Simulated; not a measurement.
BaO in the rocksalt structure: a single-point calculation in a plane-wave code (HSE06). The cell was relaxed with r2SCAN and then strained (epitaxial -3.0 % in the xy plane, free normal strain +2.37 %), with the atoms relaxed again with r2SCAN; k points keep the names of the unstrained zone.

The input:
```yaml
crystal:
  lattice:
    - [0.0, 2.6887844011, 2.8376618204]
    - [2.6887844011, 0.0, 2.8376618204]
    - [2.6887844011, 2.6887844011, 0.0]
  atoms:
    - { symbol: Ba, position: [0.0, 0.0, 0.0] }
    - { symbol: O, position: [0.5, 0.5, 0.5] }
kpoints:
  mp_grid: { grid: [6, 6, 6] }
  band_path:
    path:
      - [0.0, 0.0, 0.0]
      - [0.5, 0.0, 0.5]
      - [0.625, 0.25, 0.625]
      - [0.375, 0.375, 0.75]
      - [0.5, 0.5, 0.5]
      - [0.5, 0.25, 0.75]
      - [0.0, 0.5, 0.5]
    npoints: 1
hamiltonian:
  xc: hse06
scf:
  occupations: { method: fixed }
  n_extra_bands: 4
output:
  forces: true
  stress: true
  eigenvalues: true
  write_density: true
  write_potential: true
  elf: true
  volumetric_format: npy
```

It took 31 s on 1 × NVIDIA H100 80GB HBM3 with 2 threads of AMD EPYC 7R13 Processor (Zen 3) (shared host), load about 0.7 per core; peak host memory 2.3 GiB.

Question: What does the program print?

Answer: The log, with set-up remarks and timings taken out:
```
scf.n_extra_bands = 4 over 8 filled bands (N_el = 16.0): the run solves 12 bands
Pseudopotential: Ba, paw, valence charge 10, recommended cutoff 420 eV (normal)
Pseudopotential: O, paw, valence charge 6, recommended cutoff 420 eV (normal)
Functional definition: HSE06
Crystal: 2 atoms, lattice volume = 41.030 Å³
Basis set: ecut = 420 eV, 805 PW (Γ)
Symmetry: 16 space group operations
Space group: I4/mmm (ITA 139)
k-points: 30 of 216
Exchange kernel: α = 0.2500, screened, ω = 0.2079 Å⁻¹, Wigner–Seitz truncation, v(0) = 1046.4532 eV·Å³, q-mesh 6×6×6
preconditioner: auto → none  [insulator: Δε(μ)=3.198 eV  ℏωp=21.7 eV]
hybrid outer 1: dexx = +6.097e-3 eV, tail = 1.30e-5 eV
hybrid outer 2: dexx = +1.676e-7 eV, tail = 2.62e-8 eV, Δε = 1.25e-3 eV
Free energy (F): -6524.081147 eV
Fermi energy:    8.244269 eV
--- Stress (GPa, compression-positive) ---
        4.516676       0.000000       0.000000
        0.000000       4.516676       0.000000
        0.000000       0.000000      -0.186348
  P = ⅓ Tr σ = 2.9490 GPa (29.490 kbar)
--- Band table (eV; the first three rows and the last of 30) ---
  k-point 0: bands = […, -2.5404, -2.5404, -2.5390, 7.3849, 7.5936, 7.5936, 13.1237, 14.0094, 14.4348, 14.4348]
  k-point 1: bands = […, -2.6393, -2.5641, -2.5467, 6.9933, 7.1705, 7.2275, 13.8827, 14.3154, 14.7035, 14.9181]
  k-point 2: bands = […, -2.8277, -2.6089, -2.5573, 6.2345, 6.5914, 6.6066, 14.1233, 16.0308, 16.1631, 16.4669]
  k-point 29: bands = […, -4.3032, -3.1421, -3.1421, 7.8537, 7.8537, 7.9334, 11.4429, 15.8051, 18.7011, 18.9341]
```
Iteration counts and the last digits belong to this one run.

The rows of the band table are 0: (0, 0, 0) = Γ, 1: (0, 0, 1/6), 2: (0, 0, 1/3), 29: (-1/2, -1/2, 0) = X.

bands.tsv, columns around the gap (it counts bands from 0):
```tsv
# k_distance	band_3	band_4	band_5	band_6	band_7	band_8	band_9	band_10	band_11
# fermi_ev = 8.244269
# [0, 0, 0] at k_distance = 0.000000
# [0.5, 0, 0.5] at k_distance = 1.168406
# [0.625, 0.25, 0.625] at k_distance = 1.570810
# [0.375, 0.375, 0.75] at k_distance = 2.280191
# [0.5, 0.5, 0.5] at k_distance = 2.970892
# [0.5, 0.25, 0.75] at k_distance = 3.775699
# [0, 0.5, 0.5] at k_distance = 5.082017
# levels_relative_to = fermi_ev
0.000	-10.785	-10.783	-0.859	-0.651	-0.651	4.879	5.765	6.191	6.191
1.168	-11.643	-11.435	-0.601	-0.255	0.000	3.034	7.533	10.229	10.635
1.571	-11.402	-11.331	-1.233	-1.008	-0.168	4.505	7.800	8.644	9.934
2.280	-11.232	-11.177	-1.246	-1.099	-0.516	4.754	8.000	8.603	10.138
2.971	-10.874	-10.806	-2.343	-1.936	-1.876	6.311	8.755	8.881	9.024
3.776	-12.015	-10.775	-1.799	-0.600	-0.303	5.925	6.044	8.356	11.388
5.082	-11.643	-11.435	-0.601	-0.255	0.000	3.034	7.533	10.229	10.635
```
In order the rows are Γ, X, U, K, L, W, X.

Planar averages along the third cell vector, from rho_z.tsv and v_z.tsv (valence density with its augmentation; electrostatic potential energy of an electron, of which only differences have a meaning):
```
z (Å)  ρ (e/Å³)  v_es (eV)
 0.00     0.390      -0.36
 0.14     0.391      -0.17
 0.28     0.390       0.36
 0.42     0.386       1.23
 0.56     0.374       2.38
 0.70     0.352       3.75
 0.85     0.324       5.26
 0.99     0.300       6.79
 1.13     0.295       7.89
 1.27     0.320       8.32
 1.41     0.379       8.32
 1.55     0.458       8.08
 1.69     0.530       7.76
 1.83     0.572       7.56
 1.97     0.572       7.56
 2.11     0.530       7.76
 2.25     0.458       8.08
 2.39     0.379       8.32
 2.54     0.320       8.32
 2.68     0.295       7.89
 2.82     0.300       6.79
 2.96     0.324       5.26
 3.10     0.352       3.75
 3.24     0.374       2.38
 3.38     0.386       1.23
 3.52     0.390       0.36
 3.66     0.391      -0.17
```

The HSE06 gap is direct at X: 3.03 eV. The gap is the least over the mesh and the extra points. With the atoms held, the mean pressure is +2.9 GPa (compression positive). The stress of a hybrid is loosely converged here.

Calculated for a static, non-magnetic cell.

Spin-orbit coupling is left out.

The meshes of the hybrids are coarse, so their gaps aren't converged to the digits shown.
